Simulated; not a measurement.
Computed with an electronic-structure code, DFT PBE, scalar-relativistic, plane waves, PAW, and for the lanthanide a 4f-in-core norm-conserving potential. The final run on the 8-atom cell used 630 eV, a Γ-centred 10×10×10 mesh, 0.10 eV smearing and no spin polarisation.

Formation energies are uncorrected and refer to the elements' standard structures at the same level (H₂ as a molecule).

Q: Propose a candidate for a tetragonal metal made of Ag, Dy and H, with a formation energy near −0.33 eV/atom and about 13 Å³ per atom, in a cell of 8 atoms. Its symmetry should be I4_1/amd (No. 141).

A: DyAgH2, space group I4_1/amd (No. 141). Around Dy lie 6 H at 2.22–2.24 Å, 4 Ag at 3.07 Å, 4 Ag at 3.52 Å and 4 Dy at 3.52 Å; Ag is surrounded by 4 H at 2.24 Å, 4 Dy at 3.07 Å, 2 H at 3.32 Å, 4 Ag at 3.52 Å and 4 Dy at 3.52 Å; around H lie 3 Dy at 2.22–2.24 Å and 2 Ag at 2.24 Å.

```cif
data_structure
_symmetry_space_group_name_H-M 'I4_1/amd:1'
_symmetry_Int_Tables_number 141
_cell_length_a 4.3424
_cell_length_b 4.3424
_cell_length_c 11.0831
_cell_angle_alpha 90.000
_cell_angle_beta 90.000
_cell_angle_gamma 90.000
_cell_volume 208.99
loop_
_atom_site_label
_atom_site_type_symbol
_atom_site_symmetry_multiplicity
_atom_site_Wyckoff_symbol
_atom_site_fract_x
_atom_site_fract_y
_atom_site_fract_z
_atom_site_occupancy
Dy1 Dy 4 a 0.00000 0.00000 0.00000 1
Ag1 Ag 4 b 0.50000 0.50000 0.00000 1
H1 H 8 e 0.00000 0.00000 0.20032 1
```

| Item | Value |
| --- | --- |
| Volume per atom | 13.06 Å³ |
| Density | 8.66 g/cm³ |
| Formation energy | −0.33 eV/atom |
| Gap on the 10×10×10 mesh of the 8-atom cell | 0 eV (a metal) |

The cell was found from a structure generator's guess, not taken from experiment. The answer needn't be unique; the calculation gave this one.

With hydrogen, zero-point motion can shift formation energies by some tens of meV/atom. A later test with randomly moved atoms came back to the same energy, though modes that don't fit the test's cell weren't probed.

The lanthanide is trivalent by construction, without f bands, f moments or other valences. The reference runs of the other elements, and any phases without the lanthanide, used 420 eV, which shifts energies against them by under 10 meV/atom. The lanthanide's reference is the lowest of its hcp, dhcp and fcc cells.

Run times: of two of the runs behind this (PBE cell relaxation; inputs of 8 atoms), the shorter took 2.8 min of wall time and the longer 3.2 min, on one thread of Arm Neoverse V2. Launch command: `dft run input.yaml --threads 1 --pin off --max-ram 2816MiB --backend cpu --events-out ev --progress --plain --runs-dir out`. The hosts were shared with other jobs. The program was a development build.
